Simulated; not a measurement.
# LaPd3 (AuCu3 type): zero-pressure volume and bulk modulus with revPBE

An exercise on one series of results from a longer session: the logs are not shown, and one member is left open.

Method: DFT revPBE, scalar-relativistic, plane waves, PAW.

### The system as given

Symmetry: Pm-3m, No. 221, cubic system. Conventional cell: a = 4.228 Å, b = 4.228 Å, c = 4.228 Å, α = 90.00°, β = 90.00°, γ = 90.00°. La (site symmetry m-3m) has 12 Pd at 2.99 Å as nearest neighbours. Pd (site symmetry 4/mmm) has 4 La at 2.99 Å and 8 Pd at 2.99 Å as nearest neighbours.

Coordinates:

```
La Pd
1.0
     4.22800    0.00000    0.00000
     0.00000    4.22800    0.00000
     0.00000    0.00000    4.22800
La Pd
1 3
Direct
  0.00000 0.00000 0.00000
  0.00000 0.50000 0.50000
  0.50000 0.50000 0.00000
  0.50000 0.00000 0.50000
```

An earlier run on this cell at PBE gave 0.54 GPa at 18.895 Å³/atom (6×6×6 mesh), no gap.

Set-up of the first run:

input.yaml

```yaml
crystal:
  lattice:
    - [4.2279988746, 0.0, 0.0]
    - [0.0, 4.2279988746, 0.0]
    - [0.0, 0.0, 4.2279988746]
  atoms:
    - { symbol: La, position: [0.0, 0.0, 0.0] }
    - { symbol: Pd, position: [0.0, 0.5, 0.5] }
    - { symbol: Pd, position: [0.5, 0.5, 0.0] }
    - { symbol: Pd, position: [0.5, 0.0, 0.5] }
basis:
  ecutwfc: 420
  ecutrho_ratio: 4
kpoints:
  mp_grid: { grid: [6, 6, 6] }
hamiltonian:
  xc: revpbe
scf:
  occupations: { method: gaussian, width: 0.05 }
output:
  forces: true
  stress: true
  eigenvalues: true
```

Started as:

```bash
$ dft run input.yaml --threads 4 --pin off --max-ram 6144MiB --backend cpu --events-out ev --progress --plain --runs-dir out
```

Among the steps run: At the given cell; Stepping to 19.258 Å³/atom; Stepping to 19.413 Å³/atom; Volume × 0.98 of the new zero; Volume × 1.02 of the new zero; Volume × 0.96 of the new zero; Volume × 1.04 of the new zero.

One of the session's tables, all rows but one given; the rest of the session is left out.

It belongs to the step «Energy and pressure against volume». 

```
volume (Å³/atom)  energy (meV/atom)  pressure (GPa)
          18.637              10.58            4.50
          19.025                  ?               ?
          19.413               0.00            0.00
          19.802               2.28           -1.87
          20.190               8.84           -3.54
```

**Question.** Estimate the row for volume (Å³/atom) = 19.025.

Worked estimate for «energy (meV/atom)». A straight line through the neighbours (18.637, 10.58) and (19.413, 0.00) gives 10.58 + (0.00 − 10.58) × (19.025 − 18.637) / (19.413 − 18.637) = 5.29; a parabola fitted to 3 rows on both sides gives 2.77.

As computed: energy (meV/atom): 2.56; pressure (GPa): 2.12. In «energy (meV/atom)» the line misses by +2.73 and the parabola by +0.21.

Wall times with 4 atoms in the input, where recorded: revPBE single point (7 runs), 1.1 s each; PBE single point, 1.5 s. They ran on 4 threads of Arm Neoverse V1. This isn't a like-for-like benchmark. The hosts were shared, so the times are rough. The program was a development build.
